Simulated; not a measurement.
Structure search for Si₄Br₃

Computed with DFT PBE, scalar-relativistic, plane waves, PAW. All cells share a 420 eV cutoff and Γ-centred k meshes spaced at most about 0.3 Å⁻¹ (about 0.25 or finer for metals, 2π included). No spin polarisation.

Energies over the elements count from the elements' standard structures at the same level, with no fitted energy shifts. The references include crystalline Br.

All energies are static (0 K, no zero-point motion). Larger cells and other orderings weren't all tried, so the list isn't exhaustive. The k mesh leaves some 4 meV/atom of noise in the energy of each metallic cell. No dispersion correction is applied, so the spacing and binding between layers, chains or molecules are poorly described (P-3m1 at 28.6 Å³/atom, P-3m1 at 33.0 Å³/atom, P-31m), and this can change margins and order among such cells. Kohn–Sham gaps at this level usually fall short of measured ones. The reference form of Br is held partly by dispersion forces, which this level lacks.

Invented guesses were relaxed alike, and ends that match in structure were merged. ΔE counts from the first row. Coordination counts Br atoms around Si (those within 1.25 times the shortest such distance or 1.15 times the sum of covalent radii; a plus sign parts nearer from farther groups; the shortest distance is added where it is long for a bond; a slash parts the counts of unlike sites). The ends were matched against large subsets of the Crystallography Open Database and the Materials Project, so a missing match doesn't prove that a structure is unreported.

| # | reached from | type and space group | atoms | Å³/atom | coordination | ΔE (meV/atom) | gap on mesh (eV) | in databases |
| --- | --- | --- | --- | --- | --- | --- | --- | --- |
| 1 | a cell proposed by chemical analogy | P-3m1 (No. 164) | 14 | 28.6 | Si 1/3 from 3.8 Å | 0 | 1.02 | no match |
| 2 | a cell proposed by chemical analogy | P-3m1 (No. 164) | 14 | 33.0 | Si 1/3+6 from 3.8 Å | 199 | 0.00 | no match |
| 3 | a cell proposed by chemical analogy | P-31m (No. 162) | 14 | 38.1 | Si 3/4+9 from 5.1 Å | 203 | 0.00 | no match |

The lowest: Space group P-3m1 (No. 164), trigonal, a = 3.948 Å, c = 29.695 Å. Around Si on its first site lie 1 Br at 2.25 Å and 3 Si at 2.39 Å; Si on its second site is surrounded by 1 Br at 2.25 Å and 3 Si at 2.39 Å; around Si on its third site lie 1 Br at 2.25 Å and 3 Si at 2.40 Å; around Si on its fourth site lie 4 Si at 2.37–2.40 Å; around Br on its first site lies 1 Si at 2.25 Å; 2 more sites not described. Its energy over the elements is −0.373 eV/atom. It lies below the elements, which doesn't yet make it stable against other compounds or structures. An observed structure of this formula, if there is one, may be missing.

```yaml
crystal:
  lattice:
    - [3.94774, 0.00000, 0.00000]
    - [-1.97387, 3.41885, 0.00000]
    - [0.00000, 0.00000, 29.69500]
  atoms:
    - { symbol: Si, position: [0.33333, 0.66667, 0.36318] }
    - { symbol: Si, position: [0.00000, 0.00000, 0.33904] }
    - { symbol: Si, position: [0.00000, 0.00000, 0.66096] }
    - { symbol: Si, position: [0.66667, 0.33333, 0.63682] }
    - { symbol: Si, position: [0.33333, 0.66667, 0.06504] }
    - { symbol: Si, position: [0.66667, 0.33333, 0.93496] }
    - { symbol: Si, position: [0.00000, 0.00000, 0.03996] }
    - { symbol: Si, position: [0.00000, 0.00000, 0.96004] }
    - { symbol: Br, position: [0.33333, 0.66667, 0.43891] }
    - { symbol: Br, position: [0.00000, 0.00000, 0.26331] }
    - { symbol: Br, position: [0.00000, 0.00000, 0.73669] }
    - { symbol: Br, position: [0.66667, 0.33333, 0.56109] }
    - { symbol: Br, position: [0.33333, 0.66667, 0.14070] }
    - { symbol: Br, position: [0.66667, 0.33333, 0.85930] }
```

The second: Space group P-3m1 (No. 164), trigonal, a = 7.860 Å, c = 8.633 Å. Around Si on a site of symmetry m lie 1 Br at 2.26 Å and 3 Si at 2.37–2.38 Å; Si on a site of symmetry 3m has 3 Si at 2.37 Å; around Br lies 1 Si at 2.26 Å. Counting Br atoms around Si, the first has Si 1/3 from 3.8 Å and the second has Si 1/3+6 from 3.8 Å. The first and the second both hold Si–Si nets. Cells relaxed within their symmetry can be saddle points.

```cif
data_structure
_symmetry_space_group_name_H-M 'P-3m1'
_symmetry_Int_Tables_number 164
_cell_length_a 7.8602
_cell_length_b 7.8602
_cell_length_c 8.6329
_cell_angle_alpha 90.000
_cell_angle_beta 90.000
_cell_angle_gamma 120.000
_cell_volume 461.91
loop_
_atom_site_label
_atom_site_type_symbol
_atom_site_symmetry_multiplicity
_atom_site_Wyckoff_symbol
_atom_site_fract_x
_atom_site_fract_y
_atom_site_fract_z
_atom_site_occupancy
Si1 Si 6 i 0.33471 0.16735 0.95972 1
Si2 Si 2 d 0.66667 0.33333 0.04107 1
Br1 Br 6 i 0.32933 0.16466 0.69744 1
```

Some candidate types were left out of the draw beforehand, so a known form may be missing.
